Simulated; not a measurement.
Zn₃CdS₄: stable or not

The cell was found from a structure generator's guess, not taken from experiment.

The calculation used DFT PBE, scalar-relativistic, plane waves, PAW. Cutoff 420 eV, Γ-centred 12×12×2 mesh (8-atom cell), Gaussian smearing of 0.02 eV, no spin polarisation.

```
Zn Cd S
1.0
     3.92010    0.00000    0.00000
    -1.96005    3.39491    0.00000
     0.00000    0.00000   12.96084
Zn Cd S
3 1 4
Cartesian
  0.0000 2.2633 6.5148
  1.9601 1.1316 3.3953
  1.9601 1.1316 9.6272
  0.0000 2.2633 0.0832
  0.0000 2.2633 2.6335
  0.0000 2.2633 8.8752
  1.9601 1.1316 5.7552
  1.9601 1.1316 11.9780
```

Formation energies are uncorrected and refer to the elements' standard structures at the same level.

Question: These tests were run: energy against the elements; random kick, then relaxation without symmetry; phonons on a 2×2×1 q mesh; elastic tensor. What do they show?

Answer:

```json
{"test": "energy against the elements", "result": "−0.757 eV/atom"}
{"test": "random kick, then relaxation without symmetry", "result": "returns"}
{"test": "phonons on a 2×2×1 q mesh", "result": "no imaginary mode on the mesh"}
{"test": "elastic tensor", "result": "least eigenvalue 23 GPa"}
```

It fails none of these tests. Whether a mixture of other phases lies lower isn't tested here.

The reference form of S is held partly by dispersion forces, which this level lacks. The kick test ran on a coarse mesh. The run for the phonons used a 12×12×2 k mesh. The run for the elastic tensor used a 12×12×2 k mesh.

Time and hardware: one of the runs behind this, the PBE elastic-constant run (8 atoms in its input), needed 16 min on 4 threads of AMD EPYC 7R43 (Zen 3), with a peak memory of 1.3 GiB. Launch command: `dft run input.yaml --threads 4 --pin off --max-ram 8192MiB --backend cpu --events-out ev --progress --plain --runs-dir out`. The host was shared, and the program was a development build.
